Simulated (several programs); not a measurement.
**Many methods on one cell: In₂GaP₃ (ordering on zincblende)**

An ordered 6-atom cell of In₂GaP₃ on the zincblende lattice (P3m1), relaxed with r2SCAN in the unnamed code, was computed with several methods. It is trigonal, P3m1 (No. 156); conventional cell a = 4.071 Å, c = 10.000 Å, 23.92 Å³ an atom. Around Ga lie 4 P at 2.36–2.46 Å; around In lie 4 P at 2.52–2.56 Å; around In lie 4 P at 2.52–2.54 Å; around P lie 3 Ga at 2.46 Å and 1 In at 2.56 Å; around P lie 4 In at 2.52–2.54 Å; around P lie 1 Ga at 2.36 Å and 3 In at 2.52 Å. The cell comes from a prototype generator: it can be a known phase or a hypothetical one. Spin polarisation is off.

```yaml
crystal:
  lattice:
    - [4.07059, 0.00000, 0.00000]
    - [-2.03529, 3.52523, 0.00000]
    - [0.00000, 0.00000, 9.99974]
  atoms:
    - { symbol: Ga, position: [0.00000, 0.00000, 0.00091] }
    - { symbol: In, position: [0.66667, 0.33333, 0.67367] }
    - { symbol: In, position: [0.33333, 0.66667, 0.32749] }
    - { symbol: P, position: [0.66667, 0.33333, 0.92956] }
    - { symbol: P, position: [0.33333, 0.66667, 0.58186] }
    - { symbol: P, position: [0.00000, 0.00000, 0.23652] }
```

Gaps and times are for a single point on this cell; volume and bulk modulus come from each method's own relaxation or energy curve at fixed shape, which is too stiff where a cell has free coordinates or axes. Times are rough, from shared hosts (Arm Neoverse V1; Arm Neoverse V2), and each method has its own mesh and cell size. A double dagger marks a value from a curve with shape and coordinates held. PM7 (MOPAC): levels, charges or heat of formation failed a check of plausibility, so no values are given. PM6 (MOPAC), PM7 (MOPAC), GFN2-xTB (tblite) treat a cluster of cells at its zone centre, which samples few k points: where these miss a band edge, the gap comes out too large for that reason alone. Gaps from k meshes are read at a limited set of points (mesh, symmetry points, PBE's band edges), so each method's own least gap may be somewhat smaller. xTB and the PM methods were fitted mostly to molecules, and can miss a solid's gap by electronvolts. Minimal bases can be far off for gaps. Times of the plane-wave rungs are withheld (a dash), since they come from other jobs, hosts and meshes; the meshes of hybrids and Hartree-Fock don't converge their gaps to the digits shown. GLLB-SC's gap includes the derivative discontinuity. d marks a direct gap, i an indirect one (no mark: not told apart), a dash a value that wasn't computed or didn't pass its checks.

```
                          method              kind  gap (eV)  own volume (Å³/atom)  bulk modulus (GPa)  atoms computed  processor time
                     PM7 (MOPAC)    semi-empirical         –                     –                   –         cluster               –
light PBE (260 eV, its own mesh)  light plane-wave    0.60 d                     –                   –               6           4.8 s
               GFN2-xTB (tblite)     tight binding      0.73                     –                   –         cluster               –
                     PM6 (MOPAC)    semi-empirical      6.15                     –                   –         cluster               –
                  PBE/SZV (CP2K)       small basis    0.92 d                     –                   –               6               –
                             PBE         semilocal    0.56 d                 24.57                 64‡               6               –
                 PBE/DZVP (CP2K)       small basis    0.53 d                     –                   –               6               –
                  GLLB-SC (GPAW)   model potential      1.26                     –                   –               6               –
                          r2SCAN         semilocal    0.95 d                 23.92                 74‡               6               –
                         PBE+SOC         semilocal    0.53 d                     –                   –               6               –
                           HSE06            hybrid    1.35 d                     –                   –               6               –
                            PBE0            hybrid    1.96 d                     –                   –               6               –
```

Against HSE06 (1.35 eV) the nearest gap at the points sampled is that of GLLB-SC (GPAW) (-0.09 eV) and the farthest that of PM6 (MOPAC) (+4.80 eV). HSE06 is only a yardstick of convenience, and nearness to it can be luck.

Runs without a result: GFN1-xTB (tblite) (single point).

Only the rows marked +SOC include spin-orbit coupling.
